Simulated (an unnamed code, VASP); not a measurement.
H24C9F4 in VASP and in the unnamed code

```xyz
37
Lattice="7.4476 0.0000 0.0000 0.0000 7.4476 0.0000 0.0000 0.0000 7.4476" Properties=species:S:1:pos:R:3 pbc="T T T"
C     4.8709    5.9738    0.8901
C     3.6398    4.8212    4.9911
C     3.3134    3.5430    5.7663
C     0.6299    4.4222    2.6548
C     0.6190    3.8437    1.2454
C     1.1968    0.5657    6.6348
C     0.6850   -0.2572    5.4561
C     5.6259    1.8710    3.3902
C     4.9571    0.6995    4.0978
F     5.7330    6.7573    1.5068
F     3.7485    6.6380    0.6480
F     5.4093    5.5691   -0.2567
F     4.5990    4.9197    1.6512
H     3.3872    5.7135    5.5628
H     4.7091    4.8840    4.7488
H     3.0783    4.8685    4.0523
H     3.4858    2.6553    5.1595
H     3.9344    3.4406    6.6665
H     2.2631    3.5186    6.0764
H     0.9906    5.4577    2.6610
H    -0.3702    4.4155    3.1085
H     1.2876    3.8332    3.3088
H     0.3672    2.7797    1.2628
H    -0.1084    4.3490    0.6008
H     1.6022    3.9410    0.7696
H     0.6718    1.5260    6.6981
H     1.0460    0.0398    7.5853
H     2.2621    0.7826    6.5473
H     1.2173   -1.2090    5.3603
H    -0.3746   -0.4819    5.5675
H     0.8069    0.2849    4.5100
H     6.6280    2.0499    3.7829
H     5.7185    1.6905    2.3191
H     5.0575    2.7942    3.5149
H     3.9377    0.5369    3.7360
H     5.5143   -0.2251    3.9467
H     4.9047    0.8675    5.1742
```

Alike in both runs: functional r2SCAN; dispersion D3(BJ); k mesh 1 × 1 × 1; occupations fermi-dirac, width 0.02 eV; no spin polarisation.

The unnamed code relaxed the structure, and its values are those at the end. VASP's run is a single point on that final structure, the one shown.

|  | VASP | unnamed code |
| --- | --- | --- |
| version | VASP 6.6.1 | unnamed code |
| potentials or method | VASP PAW PBE potentials, release 64 (C, F, H) | scalar-relativistic, plane waves, PAW |
| plane-wave cutoff (eV) | 520 | 500 |
| valence electrons in the cell | 88 | 88 |

```csv
,VASP,unnamed code,unnamed code less VASP
rms of the force components (eV/Å),0.112,0.093,-0.0188
dispersion energy (meV/atom),-16.8,-16.8,-0.01
```

The unnamed code warned: «dispersion_damping_borrowed».

Caveats: the PAW data sets were made with another functional, which shifts forces and pressure a little (VASP). r2SCAN opens gaps a little over a GGA but as a rule still falls short of measured ones.

Cost of the runs:

- unnamed code: 257 s of wall time on 1 thread of an Arm Neoverse V2, started by `dft run input.yaml --threads 1 --pin off --max-ram 3072MiB --backend cpu --events-out ev --progress --plain --runs-dir out`.

Each time is that of a single run on a host shared with other jobs, which can slow it. The unnamed code's time covers its whole relaxation, of 6 steps. The unnamed code was a development build.
